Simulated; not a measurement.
An input:

```yaml
crystal:
  lattice:
    - [2.455913445, 0.0, 0.0]
    - [-1.2279567225, 2.1268834329, 0.0]
    - [0.0, 0.0, 7.0106290262]
  atoms:
    - { symbol: C, position: [1.0, 1.0, 0.25] }
    - { symbol: C, position: [0.0, 0.0, 0.75] }
    - { symbol: C, position: [0.3333333333, 0.6666666667, 0.25] }
    - { symbol: C, position: [0.6666666667, 0.3333333333, 0.75] }
hamiltonian:
  xc: r2scan
  pseudopotentials:
    kind: paw
    paw:
      C: "pseudopotentials/C.paw"
basis:
  ecutwfc: 500
  fft_grid_basis: typed
kpoints:
  mp_grid: { grid: [15, 15, 5], shift: [0, 0, 0] }
magnetization:
  spin_polarized: false
scf:
  occupations: { method: methfessel_paxton, width: 0.01 }
  lower_state_search: "off"
output:
  stress: true
```

Output

```
Engine: dft, x86_64-unknown-linux-gnu
Pseudopotentials: kind: paw
Pseudopotential: C, paw, valence charge 4, recommended cutoff 500 eV (meta_gga) 
Functional definition: r2SCAN
  parameter k0 = 0.174
  parameter k1 = 0.065
  parameter a1 = 4.9479
  exchange = r2scan_x(k0 = k0, k1 = k1, a1 = a1)
  correlation = r2scan_c
Crystal: 4 atoms, lattice volume = 36.620 Å³
Basis set: ecut = 500 eV, 943 PW (Γ), exchange–correlation on 72×72×216 points (64 copies of the dense FFT grid, shifted against one another)
Bands: 12, of which v1, the nominal top of the filled ones, is band 8 counted from 1 (7 counted from 0)
Symmetry: 24 space group operations
Space group: P63/mmc (ITA 194), of the structure as read, at distance tolerance 3.3e-5 Å
k-points: 81 of 1125
Non-local potential: C, projectors of the file, l = 0: 2, l = 1: 2, l = 2: 1
PAW form: soft (Blöchl's): semilocal exchange-correlation on the pseudo side does not see the compensation charge
PAW frozen core: C, regenerated for the run's functional (the file was generated under x = pbe(κ = 0.804, μ = 0.2195149727645171), c = pbe(β = 0.06672455060314922))
PAW one-centre angular grid: C, 302 points (default); XC on 239 of its mesh's 2573 points in the sphere
Initial density: superposition of atomic densities (neutral atoms: chi_scale 0, normalization atom), corrected by the library's trained network
Initial wavefunctions: pseudopotential atomic-orbital guess
Functional: x = r2scan, c = r2scan; τ floored in thin density (d = 2e-4 eV/Å³)
SCF iter   1: F=—  HF=-1006.593846 eV  |F-HF|=—  |Δ(HF+E_count)|=         —  Δρ=7.39e-3  dr2=5.60e-3  dr2_τ=8.25e-1  ethr=1.77e-3  ⟨swp⟩=6.2  Hψ=5805  notcnv=0
SCF iter   2: F=—  HF=-1006.669900 eV  |F-HF|=—  |Δ(HF+E_count)|=   7.61e-2  S|Δr|=    0.00e0  Δρ=2.26e-3  dr2=1.13e-3  dr2_τ=5.89e-5  ethr=3.50e-5  ⟨swp⟩=2.9  Hψ=2709  notcnv=0
SCF iter   3: F=—  HF=-1006.669802 eV  |F-HF|=—  |Δ(HF+E_count)|=   9.83e-5  S|Δr|=    0.00e0  Δρ=1.12e-3  dr2=2.79e-4  dr2_τ=7.77e-5  ethr=7.09e-6  ⟨swp⟩=2.0  Hψ=1937  notcnv=0
SCF iter   4: F=—  HF=-1006.669814 eV  |F-HF|=—  |Δ(HF+E_count)|=   1.20e-5  S|Δr|=    0.00e0  Δρ=3.41e-4  dr2=2.48e-5  dr2_τ=1.62e-6  ethr=1.74e-6  ⟨swp⟩=2.0  Hψ=1917  notcnv=0
SCF iter   5: F=—  HF=-1006.669821 eV  |F-HF|=—  |Δ(HF+E_count)|=   7.39e-6  S|Δr|=    0.00e0  Δρ=8.60e-5  dr2=1.68e-6  dr2_τ=1.60e-7  ethr=1.55e-7  ⟨swp⟩=2.4  Hψ=1640  notcnv=0
SCF iter   6: F=-1006.669822 eV  HF=-1006.669822 eV  |F-HF|=1.50e-8  |Δ(HF+E_count)|=   3.89e-7  S|Δr|=    0.00e0  Δρ=1.73e-5  dr2=6.41e-8  dr2_τ=3.54e-9  ethr=6.25e-10  ⟨swp⟩=3.4  Hψ=4299  notcnv=0
SCF 1 converged in 6 iterations: F = -1006.669822 eV  dr2 = 6.41e-8
SCF converged after 6 iterations
Stability not checked: this state was not tested for a lower state beside it, because cold or Methfessel-Paxton smearing, or corrected tetrahedra, fill the levels in a way that the test cannot read (fill_not_monotonic; see scf.lower_state_search)
Free energy (F): -1006.669822 eV
Harris-Foulkes:  -1006.669822 eV  (|F-HF|=1.50e-8)
Internal energy: -1006.669815 eV  (E = F + TS)
E sigma→0 (E₀):  -1006.669820 eV
Entropy (-TS):   -0.000007 eV (-0.002 meV/atom)
Fermi energy:    6.540824 eV
--- Per-component energies (eV) ---
  E_band       = -51.521360
  E_kinetic    = 363.479354
  E_local      = -657.551449  (includes V_loc(G=0)·N_el)
  E_nonlocal   = 107.799898
  E_hartree    = 204.365604
  E_xc         = -188.869712
  E_vxc        = -261.619298  (∫ρ·V_xc dr)
  E_paw        = -403.514589  (= ΣΔE_a)
  E_vpaw       = -27.013517  (= ΣTr[D̂ρ^β])
  E_aug_tail   = 0.000021  (compensation charges beyond the density's cutoff)
  E_vtau       = 14.647374  (kinetic-family band-sum trace: ∫τ·v_τ [+ j·A + Jᵃ·Aᵃ] dr)
  E_ewald      = -432.279847
  E_core_change = -0.099095  (= ΣΔE_core)
  E_smearing   = -0.000007  (= −TS)
  E_closure    = -0.000000  (closes the sum)
  Σ components = -1006.669822   (vs F -1006.669822, Δ=0.00e0)
--- Stress (GPa, compression-positive) ---
       -0.004094      -0.000000       0.000000
       -0.000000      -0.004094       0.000000
        0.000000       0.000000       0.090541
  P = ⅓ Tr σ = 0.0275 GPa (0.275 kbar)
```

Command:

```sh
dft run input.yaml --threads 2 --pin off --max-ram 5120MiB --backend cpu --events-out ev --progress --plain --runs-dir out
```

On 2 threads of Intel(R) Xeon(R) Platinum 8375C CPU @ 2.90GHz (Ice Lake) (shared host) this took about 2.1 s of wall time and 3.8 s of CPU time, with 0.42 GiB at the peak.
